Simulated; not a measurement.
Computed with an electronic-structure code, DFT PBE, scalar-relativistic, plane waves, PAW. All cells share a 420 eV cutoff and Γ-centred k meshes spaced about 0.3 Å⁻¹ or finer (0.25 for metals, 2π included). No spin polarisation.

All energies are static (0 K, no zero-point motion).

Two forms of Be₃Cd₂O₃ were relaxed alike.

A.

```
Be Cd O
1.0
     2.75003    0.00000    0.00000
    -1.37501    2.38159    0.00000
     0.00000    0.00000   17.47323
Be Cd O
3 2 3
Direct
  0.33333 0.66667 0.84640
  0.00000 0.00000 0.00000
  0.33333 0.66667 0.15360
  0.66667 0.33333 0.59896
  0.66667 0.33333 0.40104
  0.00000 0.00000 0.84509
  0.33333 0.66667 0.00000
  0.00000 0.00000 0.15491
```

B.

```
Be Cd O
1.0
     2.75153    0.00000    0.00000
    -1.37576    2.38289    0.00000
     0.00000    0.00000   17.35753
Be Cd O
3 2 3
Direct
  0.00000 0.00000 0.34042
  0.33333 0.66667 0.18625
  0.00000 0.00000 0.03172
  0.00000 0.00000 0.59647
  0.66667 0.33333 0.78363
  0.00000 0.00000 0.18620
  0.33333 0.66667 0.03040
  0.33333 0.66667 0.34180
```

**Question.** Which is lower in energy, and by how much?

**Answer.** They are level within the accuracy (5 meV/atom apart, with B the lower in these runs). A has space group P-6m2 (No. 187), 14.3 Å³/atom and no gap on its mesh; B has space group P3m1 (No. 156), 14.2 Å³/atom and no gap. Counting O atoms around Be and Cd (those within 1.25 times the shortest such distance or 1.15 times the sum of covalent radii; a plus sign parts nearer from farther groups; the shortest distance is added where it is long for a bond; a slash parts the counts of unlike sites), A has Be 3, Cd 3+3 from 4.6 Å and B has Be 3, Cd 3+3 from 4.6 Å/3+3 from 4.7 Å. Both come from trial cells of a structure search.

The k mesh leaves some 4 meV/atom of noise in the energy of each metallic cell. Weakly bound directions are ill-defined at this level, which has no dispersion term (P-6m2, P3m1), and this can change margins and order among such cells. Trial moments fell under 0.15 μB along the way in P-6m2 and P3m1; another start might hold them. B has imaginary phonons (to 46i cm⁻¹ on its k mesh, which matters in a metal), so it may be a saddle point. A kick in its own cell came back all the same. Other cells relaxed within their symmetry can be saddle points.

Wall times, where recorded: PBE single point (4 runs, 8 atoms), 10 to 19 s each on one thread; PBE cell relaxation (2 runs, 8 atoms), 30 to 32 s each on one thread; PBE phonon run, 17 min on 3 threads. They ran on Intel Xeon at 2.7 GHz. Launch command of the longest: `dft run input.yaml --threads 3 --pin off --max-ram 7680MiB --backend cpu --events-out ev --progress --plain --runs-dir out`. The times give a sense of scale, and aren't a controlled comparison. The hosts were shared, so the times are rough. The program was a development build.
